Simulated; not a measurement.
Level of theory: DFT PBE, scalar-relativistic, plane waves, PAW. All cells share a 420 eV cutoff and Γ-centred k meshes spaced at most about 0.3 Å⁻¹ (about 0.25 or finer for metals, 2π included). No spin polarisation.

All energies are static (0 K, no zero-point motion).

Compare these two cells of Si₂Sn₃, each relaxed at this level.

A. Space group P6_3/mmc (No. 194), hexagonal, a = 3.645 Å, c = 21.297 Å. Si is surrounded by 3 Si at 2.36 Å, 3 Sn at 3.02 Å and 1 Sn at 3.24 Å; Sn on a site of symmetry -6m2 has 6 Sn at 3.36 Å and 6 Sn at 3.64 Å; Sn on a site of symmetry 3m is surrounded by 3 Si at 3.02 Å, 1 Si at 3.24 Å, 3 Sn at 3.36 Å and 6 Sn at 3.64 Å.

B. Space group I4/mmm (No. 139), tetragonal, a = 3.356 Å, c = 20.343 Å. Si has 4 Si at 2.53 Å and 5 Sn at 3.04–3.20 Å; around Sn on a site of symmetry 4mm lie 5 Si at 3.04–3.20 Å and 8 Sn at 3.36–3.44 Å; around Sn on a site of symmetry 4/mmm lie 12 Sn at 3.36–3.44 Å.

Question: Which would you expect to be lower, and how large is the difference?

Answer: A is lower, by 55 meV/atom. A has space group P6_3/mmc (No. 194), 24.5 Å³/atom and no gap on its mesh; B has space group I4/mmm (No. 139), 22.9 Å³/atom and no gap. Counting Si atoms around Sn (those within 1.25 times the shortest such distance or 1.15 times the sum of covalent radii; the shortest distance is added where it is long for a bond; a slash parts the counts of unlike sites), A has Sn 2 from 4.8 Å/4 from 3.0 Å and B has Sn 5 from 3.0 Å/2+8 from 4.6 Å. The lower one is the more open, so pressure narrows the difference. Even the lower one lies +0.21 eV/atom against the reference forms of the elements (uncorrected), so neither is stable at this level. Both come from invented guesses.

Cells relaxed within their symmetry can be saddle points.
